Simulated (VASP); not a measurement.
A run of VASP 6.6.1 is set up as follows.

File INCAR:

```
SYSTEM = SrTe
PREC = Accurate
ENCUT = 520
EDIFF = 1E-6
ISMEAR = -1
SIGMA = 0.02
LREAL = .FALSE.
LASPH = .TRUE.
NELM = 100
ALGO = Normal
ISIF = 2
LWAVE = .FALSE.
LCHARG = .FALSE.
GGA = PE
NBANDS = 15
```

The input KPOINTS:

```
regular mesh
0
G
  6 6 6
  0 0 0
```

The input POSCAR:

```
SrTe
1.0
    0.3103456624      3.8131774829      3.8131774829
    3.8131774829      0.3103456624      3.8131774829
    3.8131774829      3.8131774829      0.3103456624
Sr Te
1 1
Direct
    0.0082971760      0.0082971760      0.0082971760
    0.2417028240      0.2417028240      0.2417028240
```

Potentials or basis: VASP PAW PBE potentials, release 64 (Sr_sv, Te).

Run with:

```sh
$ cat potpaw_PBE.64/Sr_sv/POTCAR potpaw_PBE.64/Te/POTCAR > POTCAR
$ mpirun -np 1 vasp_std > vasp.out
```

Predict the pressure.

1.3 GPa.

Predict the band gap on the k mesh.

2.59 eV, indirect (least direct gap 2.75 eV).

Stress tensor (GPa, compression positive):
```
 1.30 -0.48 -0.48
-0.48  1.30 -0.48
-0.48 -0.48  1.30
```

Caveat: spin-orbit coupling is left out, which moves the levels of the heavy elements. A k mesh can miss the band edges.

The PBE single point behind this (2 atoms in its input) needed 36 s of wall time on one MPI rank of Intel Xeon Platinum 8488C (Sapphire Rapids). The host was shared with other jobs.
